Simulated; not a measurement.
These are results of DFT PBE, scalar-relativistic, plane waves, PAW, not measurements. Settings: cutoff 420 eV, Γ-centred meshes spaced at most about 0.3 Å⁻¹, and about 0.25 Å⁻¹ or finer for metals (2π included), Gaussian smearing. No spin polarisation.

Each guess is relaxed in cell and atoms at zero pressure, on a coarse mesh first where it starts far from rest and then on a converged one. The steps can't lower the symmetry of the start, but it can rise. Energies are static (0 K, no zero-point motion).

Two unrelaxed guesses for LuSc2N3:

A.

Space group P6mm (No. 183). a = 4.142 Å, b = 4.142 Å, c = 6.882 Å, α = 90.00°, β = 90.00°, γ = 120.00°
| atom | site | symmetry | x | y | z |
| --- | --- | --- | --- | --- | --- |
| Lu | 1a | 6mm | 0.0000 | 0.0000 | 0.3859 |
| Sc | 2b | 3m. | 0.3333 | 0.6667 | 0.2795 |
| N | 2b | 3m. | 0.3333 | 0.6667 | 0.5564 |
| N | 1a | 6mm | 0.0000 | 0.0000 | 0.9856 |

B.

Space group P-3m1 (No. 164). a = 4.672 Å, b = 4.672 Å, c = 5.698 Å, α = 90.00°, β = 90.00°, γ = 120.00°
| atom | site | symmetry | x | y | z |
| --- | --- | --- | --- | --- | --- |
| Lu | 1b | -3m. | 0.0000 | 0.0000 | 0.5000 |
| Sc | 2d | 3m. | 0.6667 | 0.3333 | 0.7701 |
| N | 3e | .2/m. | 0.5000 | 0.0000 | 0.0000 |

Task: Do they relax into the same structure? If not, which is lower?

Result: No. B ends lower, by 0.32 eV/atom. A: P6mm at 17.0 Å³/atom → P6/mmm at 13.1 Å³/atom; B: P-3m1 at 18.0 Å³/atom → P6/mmm at 13.5 Å³/atom. Counting N atoms around Lu and Sc (those within 1.25 times the shortest such distance or 1.15 times the sum of covalent radii; a plus sign parts nearer from farther groups; the shortest distance is added where it is long for a bond), the end of A has Lu 2+6, Sc 2+3 and the end of B has Lu 12 from 3.2 Å, Sc 6. End of A. Conventional cell: a = 4.590 Å, c = 4.297 Å. Lu is surrounded by 2 N at 2.15 Å, 6 N at 2.65 Å and 12 Sc at 3.41 Å; Sc has 2 N at 2.15 Å, 3 N at 2.65 Å, 3 Sc at 2.65 Å, 6 Lu at 3.41 Å and 6 N at 3.41 Å; N on a site of symmetry -6m2 has 2 Sc at 2.15 Å, 3 Lu at 2.65 Å and 3 N at 2.65 Å; 1 more site not described. End of B. Conventional cell: a = 5.659 Å, c = 2.932 Å. Lu is surrounded by 2 Lu at 2.93 Å, 12 N at 3.19 Å and 6 Sc at 3.27 Å; around Sc lie 6 N at 2.19 Å, 2 Sc at 2.93 Å, 3 Lu at 3.27 Å and 3 Sc at 3.27 Å; N is surrounded by 4 Sc at 2.19 Å, 6 N at 2.83–2.93 Å and 4 Lu at 3.19 Å.

Ends held by symmetry can be saddle points. Neither end is the lowest form computed: that has space group R-3m (No. 166) and lies 281 meV/atom below the better end. Some types were kept out of the candidates beforehand, so the set may lack a known form.
